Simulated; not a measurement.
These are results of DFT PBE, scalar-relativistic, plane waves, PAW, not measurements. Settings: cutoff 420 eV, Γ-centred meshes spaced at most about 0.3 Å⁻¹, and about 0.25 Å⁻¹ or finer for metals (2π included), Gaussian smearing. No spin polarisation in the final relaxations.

All energies are static (0 K, no zero-point motion).

Two forms of ScGa₅N₆ were relaxed alike.

A.

```yaml
crystal:
  lattice:
    - [3.05914, 0.00000, 0.00000]
    - [-1.52957, 2.64929, 0.00000]
    - [0.00000, 0.00000, 14.85337]
  atoms:
    - { symbol: Sc, position: [0.00000, 0.00000, 0.00000] }
    - { symbol: Ga, position: [0.33333, 0.66667, 0.83096] }
    - { symbol: Ga, position: [0.66667, 0.33333, 0.66523] }
    - { symbol: Ga, position: [0.00000, 0.00000, 0.50000] }
    - { symbol: Ga, position: [0.33333, 0.66667, 0.33477] }
    - { symbol: Ga, position: [0.66667, 0.33333, 0.16904] }
    - { symbol: N, position: [0.66667, 0.33333, 0.91197] }
    - { symbol: N, position: [0.00000, 0.00000, 0.74810] }
    - { symbol: N, position: [0.33333, 0.66667, 0.58264] }
    - { symbol: N, position: [0.66667, 0.33333, 0.41736] }
    - { symbol: N, position: [0.00000, 0.00000, 0.25190] }
    - { symbol: N, position: [0.33333, 0.66667, 0.08803] }
```

B.

```yaml
crystal:
  lattice:
    - [3.04524, 0.00000, 0.00000]
    - [0.00000, 4.36333, 0.00000]
    - [0.00000, 0.00000, 9.08876]
  atoms:
    - { symbol: Sc, position: [0.00000, 0.00000, 0.50000] }
    - { symbol: Ga, position: [0.00000, 0.00000, 0.16545] }
    - { symbol: Ga, position: [0.50000, 0.50000, 0.32986] }
    - { symbol: Ga, position: [0.50000, 0.50000, 0.67014] }
    - { symbol: Ga, position: [0.00000, 0.00000, 0.83455] }
    - { symbol: Ga, position: [0.50000, 0.50000, 0.00000] }
    - { symbol: N, position: [0.00000, 0.50000, 0.16632] }
    - { symbol: N, position: [0.50000, 0.00000, 0.32447] }
    - { symbol: N, position: [0.00000, 0.50000, 0.50000] }
    - { symbol: N, position: [0.50000, 0.00000, 0.67553] }
    - { symbol: N, position: [0.00000, 0.50000, 0.83368] }
    - { symbol: N, position: [0.50000, 0.00000, 0.00000] }
```

**Question.** Which placement of the atoms is lower in energy, and by how much?

**Answer.** A is lower, by 8 meV/atom. The two share one framework of sites and differ in which element sits where. A has Sc and Ga ordered on rock salt sites, space group P-3m1 (No. 164), 10.0 Å³/atom and a gap of 0.79 eV on its mesh; B has Sc and Ga ordered on rock salt sites, space group Pmmm (No. 47), 10.1 Å³/atom and no gap. Counting N atoms around Ga and Sc (those within 1.25 times the shortest such distance or 1.15 times the sum of covalent radii), A and B both have Sc 6, Ga 6. In A, Sc is surrounded by 6 N at 2.20 Å, 6 Sc at 3.06 Å and 6 Ga at 3.07 Å; Ga on a site of symmetry 3m has 6 N at 2.14–2.15 Å, 9 Ga at 3.03–3.06 Å and 3 Sc at 3.07 Å; N on its first site is surrounded by 3 Ga at 2.14 Å and 3 Sc at 2.20 Å; 4 more sites not described. In B, around Sc lie 6 N at 2.18–2.21 Å, 10 Ga at 3.04–3.08 Å and 2 Sc at 3.05 Å; Ga on a site of symmetry mm2 is surrounded by 6 N at 2.10–2.18 Å, 11 Ga at 3.01–3.06 Å and 1 Sc at 3.04 Å; N on a site of symmetry mm2 has 6 Ga at 2.13–2.18 Å; 5 more sites not described. Both come from invented guesses.

Kohn–Sham gaps at this level usually fall short of measured ones. Cells relaxed within their symmetry can be saddle points.

Of two of the runs behind this (PBE cell relaxation; inputs of 12 atoms), the shorter took 3 min of wall time and the longer 8.2 min, on one thread of Intel Xeon at 2.5 GHz (Skylake/Cascade Lake). Launch command: `dft run input.yaml --threads 1 --pin off --max-ram 2560MiB --backend cpu --events-out ev --progress --plain --runs-dir out`. The hosts were shared with other jobs. The program was a development build.
